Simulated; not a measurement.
Method: DFT PBE, scalar-relativistic, plane waves, PAW. All cells share a 420 eV cutoff and Γ-centred k meshes spaced about 0.3 Å⁻¹ or finer (0.25 for metals, 2π included). Collinear spin where magnetic atoms keep a moment.

Relaxed structures of Mg₃TiCu₄, with energies over the first row. Coordination counts all near atoms (those within 1.25 times the shortest distance at each site; a plus sign parts nearer from farther groups; a slash parts the counts of unlike sites).

```csv
#,form,sites,V (Å³/atom),coordination,ΔE (meV/atom),moments
1,P4/mmm,"Mg 1b, 2e; Ti 1d; Cu 4j",15.5,"Mg 14/8+6, Ti 8+6, Cu 12",0,no moments
2,P-6m2,"Mg 1f, 2h; Ti 1e; Cu 2g, 2g",17.8,"Mg 6, Ti 6+6, Cu 2+6",229,ferromagnetic moments up to 0.6 μB
```

A further structure, relaxed alike (ferromagnetic moments up to 1.0 μB):

```xyz
8
Lattice="-3.1377 3.1377 3.1377 3.1377 -3.1377 3.1377 3.1377 3.1377 -3.1377" Properties=species:S:1:pos:R:3 pbc="T T T"
Mg    3.1377    0.0000    0.0000
Mg    0.0000    3.1377    0.0000
Mg    0.0000    0.0000    3.1377
Ti    0.0000    0.0000    0.0000
Cu    1.5689    1.5689    1.5689
Cu    1.5689    1.5689   -1.5689
Cu    1.5689   -1.5689    1.5689
Cu   -1.5689    1.5689    1.5689
```

Task: Where does it fall in the ranking, and at what energy?

Result: It falls between rows 1 and 2, 62 meV/atom above row 1, with space group Im-3m (No. 229) and 15.4 Å³/atom. Counting all near atoms, this cell has Mg 8+6, Ti 8+6, Cu 8+6 and row 1 has Mg 14/8+6, Ti 8+6, Cu 12. Mg is surrounded by 8 Cu at 2.72 Å, 2 Ti at 3.14 Å and 4 Mg at 3.14 Å; Ti is surrounded by 8 Cu at 2.72 Å and 6 Mg at 3.14 Å; Cu has 2 Ti at 2.72 Å, 6 Mg at 2.72 Å and 6 Cu at 3.14 Å.

The magnetic state reached may not be the lowest. Trial moments fell under 0.15 μB along the way in P4/mmm; another start might hold them. With atoms moved at random, row 1 came back. Row 2 and the further cell had no clear such test and can be saddle points. Some candidate types were left out of the draw beforehand, so a known form may be missing.

Wall time of the runs, where recorded: PBE single point (8 atoms), 63 s on one thread; PBE cell relaxation (3 runs, 8 atoms), 2.3 to 16 min each on one thread; PBE phonon run, 14 min on 3 threads. They ran on Arm Neoverse V1. Launch command of the longest: `dft run input.yaml --threads 1 --pin off --max-ram 2560MiB --backend cpu --events-out ev --progress --plain --runs-dir out`. This isn't a like-for-like benchmark. The hosts were shared with other jobs. The program was a development build.
